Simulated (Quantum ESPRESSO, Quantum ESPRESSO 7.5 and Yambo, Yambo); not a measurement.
## LiF (Griceite): Bethe-Salpeter spectra with Yambo

Aim: the absorption spectrum of LiF (Griceite) with electron-hole interaction, and what each part of the kernel does.

Program: Quantum ESPRESSO 7.5 and Yambo 5.3.0. Level of theory: PBE and many-body steps on it, plane waves. Results are calculated unless marked as measured.

## (1) Set-up

The structure is cubic, space group Fm-3m (No. 225). The conventional cell has a = 4.028 Å, b = 4.028 Å, c = 4.028 Å, α = 90.00°, β = 90.00°, γ = 90.00°. Li has 6 F at 2.01 Å nearest. F has 6 Li at 2.01 Å nearest. Farther neighbours and most contacts between anions are not listed.

The cell and positions come from the Crystallography Open Database and are kept as given unless a step says otherwise.

## (2) Empty states on the mesh, 4×4×4 mesh, 42 bands

This step: Quantum ESPRESSO 7.5; DFT, PBE, plane waves, norm-conserving pseudopotentials.

The sums over transitions need many empty states on a uniform mesh; this step solves for them.

pw.in

```
&control
  calculation = 'nscf'
  prefix = 'x'
  outdir = 'o'
  pseudo_dir = 'pseudo'
/
&system
  ibrav = 0
  nat = 2
  ntyp = 2
  ecutwfc = 72.0
  nbnd = 42
  force_symmorphic = .true.
/
&electrons
  conv_thr = 1e-9
  electron_maxstep = 80
  diago_full_acc = .true.
  diago_thr_init = 5e-6
/
ATOMIC_SPECIES
  Li 6.94 Li.upf
  F 18.998 F.upf
CELL_PARAMETERS angstrom
  0.0000000000 2.0140000000 2.0140000000
  2.0140000000 0.0000000000 2.0140000000
  2.0140000000 2.0140000000 -0.0000000000
ATOMIC_POSITIONS crystal
  Li 0.0000000000 0.0000000000 0.0000000000
  F 0.5000000000 0.5000000000 0.5000000000
K_POINTS automatic
  4 4 4 0 0 0
```

Launch:

```
$ OMP_NUM_THREADS=1 mpirun -n 8 pw.x -nk 4 -in pw.in > pw.out
```

Log:

```text
Program PWSCF v.7.5 starts

     This program is part of the open-source Quantum ESPRESSO suite
     for quantum simulation of materials; please cite
         "P. Giannozzi et al., J. Phys.:Condens. Matter 21 395502 (2009);
         "P. Giannozzi et al., J. Phys.:Condens. Matter 29 465901 (2017);
         "P. Giannozzi et al., J. Chem. Phys. 152 154105 (2020);
     in publications or presentations arising from this work. More details at

     Atomic positions and unit cell read from directory:
     o/x.save/

     Message from routine setup:
[...]
94.3996  94.3996

          k =-0.3536-0.3536 0.3536 (  1158 PWs)   bands (ev):

[...]
67.0240  69.6217  72.0293  72.0293  72.9688  72.9688  76.4156  76.7415
    76.8309  76.8309  78.3729  88.4937  88.4937  91.7907  92.3781  92.3781
    93.8266  99.0008

          k = 0.3536 0.0000 0.0000 (  1118 PWs)   bands (ev):

     [... further k-points ...]

     highest occupied, lowest unoccupied level (ev):     0.9065   10.0211

     XML data file, pseudopotentials, collected wavefunctions

=------------------------------------------------------------------------------=
   JOB DONE.
=------------------------------------------------------------------------------=
```

Run time: 0.96 s. Hardware: 8 MPI ranks of Arm Neoverse V2, shared host; peak memory 0.05 GiB; 6.9 s of CPU time.

This step gave:

```yaml
gap: 9.115 eV
k_of_the_valence_top: 0, 0, 0
k_of_the_conduction_bottom: 0, 0, 0
least_direct_gap: 9.115 eV
k_points_computed: 8
lowest_point_of_the_top_converged_band_above_the_valence_top: 91.2250 eV
```

On this mesh the gap is 9.115 eV.

The density comes from a self-consistent run that is not shown.

## (3) Conversion and set-up

This step: Yambo 5.3.0; conversion and set-up on PBE, plane waves, norm-conserving pseudopotentials.

The states are converted to the many-body program's format and the q mesh is built.

Launch:

```
$ (cd o/x.save; p2y > p2y.log; mv SAVE ../..); yambo > setup.log
```

Log:

```text
 Yambo, version 5.3.0

 [02] CORE Variables Setup
 =========================

  [02.01] Unit cells
  ==================

  Cell kind             :  FCC
  Atoms in the cell     :  Li  F
  number of Li atoms    :  1
  number of F  atoms    :  1

  List of atomic masses
  Mass of Li    :  6.940000
  Mass of F     :  18.99800

  List of atomic coordinates    : [cc]
  Li1       :  0.000000  0.000000  0.000000  order 1
  F1       :  3.805908  3.805908  3.805908  order 2

  Alat factors          :  3.805908  3.805908  3.805908 [a.u.]
  Direct lattice volume :  110.2567 [a.u.]
[...]
==========================================

 IBZ Q-points                                      :   8
 BZ  Q-points                                      :   64

 K/Q-points units:
 rlu = crystal or reduced units; cc = cartesian coordinates; iku = interal k-units

 Q [1]          [rlu]:  0.000000  0.000000  0.000000
 Q [2]          [rlu]: -0.89471E-17 -0.89471E-17  0.25000
 Q [3]          [rlu]:  0.17894E-16  0.17894E-16 -0.50000
[...]
Q [7]          [rlu]: -0.22113E-17 -0.50000     -0.50000
 Q [8]          [rlu]:  0.250000 -0.500000 -0.250000

  [03.01] X indexes
  =================

   [03.01.01] Sigma indexes
   ========================

 [06] Game Over & Game summary
```

## (4) Screening and self-energy, 4×4×4 mesh, 42 bands, screening to 163.3 eV

G0W0 replaces the xc potential by the self-energy, built once from these orbitals. Only a window of levels is corrected, while the sums run over the empty bands that the input names.

This step: G0W0 on PBE, plane waves, norm-conserving pseudopotentials.

gw1.in

```
HF_and_locXC
gw0
dyson
ppa
em1d
rim_cut
RandQpts= 1000000
RandGvec= 1 RL
EXXRLvcs= 72 Ry
VXCRLvcs= 288 Ry
Chimod= "HARTREE"
% BndsRnXp
 1 | 42 |
%
NGsBlkXp= 12 Ry
% LongDrXp
 1 | 1 | 1 |
%
% GbndRnge
 1 | 42 |
%
DysSolver= "n"
ExtendOut
PPAPntXp= 27.21138 eV
% QPkrange
 1 | 1 | 4 | 7 |
%
```

Launch:

```
$ OMP_NUM_THREADS=1 mpirun -n 8 yambo -F gw1.in -J gw1 -C gw1 > gw1.log
```

Log:

```text
 Yambo, version 5.3.0

 [02] CORE Variables Setup
 =========================

  [... cell, symmetries and grids as in the set-up ...]

  [02.05] Energies & Occupations
  ==============================

  [X] === General ===
  [X] Electronic Temperature                        :  0.000000  0.000000 [eV K]
  [X] Bosonic    Temperature                        :  0.000000  0.000000 [eV K]
  [X] Finite Temperature mode                       : no
  [X] El. density                                   :  0.61206E+24 [cm-3]
[...]
Sx RL components                                 :  1211

   QP @ state[ 1 ] K range                          :  1  1
   QP @ state[ 1 ] b range                          :   4   7
   GF energies kind                                 : Perdew, Burke & Ernzerhof(X)+Perdew, Burke & Ernzerhof(C)
   GF WF`s kind                                     : Perdew, Burke & Ernzerhof(X)+Perdew, Burke & Ernzerhof(C)
   Xs energies kind                                 : Perdew, Burke & Ernzerhof(X)+Perdew, Burke & Ernzerhof(C)
   Xs WF`s kind                                     : Perdew, Burke & Ernzerhof(X)+Perdew, Burke & Ernzerhof(C)

 [11] Game Over & Game summary
```

Numbers from this step:

- G0W0 gap on the points computed: 13.18 eV
- starting gap on the mesh: 9.115 eV
- k of the valence top: 0, 0, 0
- k of the conduction bottom: 0, 0, 0
- least direct G0W0 gap on the computed points: 13.18 eV

The gap on the mesh goes from 9.11 eV to 13.18 eV, a correction of +4.06 eV.

The gap opens by 4.064 eV; the next steps shift the empty bands rigidly by 4.064 eV.

## (5) Empty states on the mesh, 4×4×4 mesh, 13 bands

This step: Quantum ESPRESSO 7.5; DFT, PBE, plane waves, norm-conserving pseudopotentials.

Edit pw.in of step 2 so:

```diff
@@ -11,3 +11,3 @@
   ecutwfc = 72.0
-  nbnd = 42
+  nbnd = 13
   force_symmorphic = .true.
```

Launch:

```
$ OMP_NUM_THREADS=1 mpirun -n 8 pw.x -nk 4 -in pw.in > pw.out
```

Log:

```text
[banner, memory and clock lines left out]
Program PWSCF v.7.5 starts

     Atomic positions and unit cell read from directory:
     o/x.save/

     Message from routine setup:
     using ibrav=0 with symmetry is DISCOURAGED, use correct ibrav instead

     bravais-lattice index     =            0
     lattice parameter (alat)  =       5.3824  a.u.
     unit-cell volume          =     110.2567 (a.u.)^3
     number of atoms/cell      =            2
     number of atomic types    =            2
     number of electrons       =        10.00
[...]
24.8974  25.3125  25.3125  25.3125  28.2845

          k = 0.1768 0.1768-0.1768 (  1131 PWs)   bands (ev):

   -39.9086 -18.7808  -0.4525   0.7900   0.7900  11.2836  18.8900  21.5015
    21.5015  27.9954  28.5090  28.5090  36.2103

          k =-0.3536-0.3536 0.3536 (  1158 PWs)   bands (ev):

   -39.8795 -18.5575  -1.5951   0.6800   0.6800  11.7350  17.6509  19.8492
    19.8492  31.4748  31.9975  31.9975  34.4566

          k = 0.3536 0.0000 0.0000 (  1118 PWs)   bands (ev):

     [... further k-points ...]

     highest occupied, lowest unoccupied level (ev):     0.9065   10.0211

     XML data file, pseudopotentials, collected wavefunctions
```

Elapsed: 0.74 s, on 8 MPI ranks; peak memory 0.05 GiB.

Numbers from this step:

* gap: 9.115 eV
* k of the valence top: 0, 0, 0
* k of the conduction bottom: 0, 0, 0
* least direct gap: 9.115 eV
* k points computed: 8
* lowest point of the top converged band, above the valence top: 27.38 eV

On this mesh the gap is 9.115 eV.

## (6) Conversion and set-up

This step: Yambo 5.3.0; conversion and set-up on PBE, plane waves, norm-conserving pseudopotentials.

Launch:

```
$ (cd o/x.save; p2y > p2y.log; mv SAVE ../..); yambo > setup.log
```

Log:

```text
 Yambo, version 5.3.0

 [02] CORE Variables Setup
 =========================

  [02.01] Unit cells
  ==================

  Cell kind             :  FCC
  Atoms in the cell     :  Li  F
  number of Li atoms    :  1
  number of F  atoms    :  1

  List of atomic masses
  Mass of Li    :  6.940000
  Mass of F     :  18.99800

  List of atomic coordinates    : [cc]
  Li1       :  0.000000  0.000000  0.000000  order 1
  F1       :  3.805908  3.805908  3.805908  order 2

  Alat factors          :  3.805908  3.805908  3.805908 [a.u.]
  Direct lattice volume :  110.2567 [a.u.]
[...]
==========================================

 IBZ Q-points                                      :   8
 BZ  Q-points                                      :   64

 K/Q-points units:
 rlu = crystal or reduced units; cc = cartesian coordinates; iku = interal k-units

 Q [1]          [rlu]:  0.000000  0.000000  0.000000
 Q [2]          [rlu]: -0.89471E-17 -0.89471E-17  0.25000
 Q [3]          [rlu]:  0.17894E-16  0.17894E-16 -0.50000
[...]
Q [7]          [rlu]: -0.22113E-17 -0.50000     -0.50000
 Q [8]          [rlu]:  0.250000 -0.500000 -0.250000

  [03.01] X indexes
  =================

   [03.01.01] Sigma indexes
   ========================

 [06] Game Over & Game summary
```

[end of part 1 of 4]

[Paths, hosts, dates, memory and timing lines, banners, echoed tables and standing remarks are left out of the program output.]

[Logs are printed without paths, hosts, clocks, repeated set-up lines and the standing remarks that a program may print on its own settings, such as how far it seeks lower states.]

[Runs of the session that timed out or met a known fault of the program may be left out.]

[Hosts, paths, dates, database ids (printed as entryN), source tags and the programs' standing remarks are cut or masked in the printed files.]
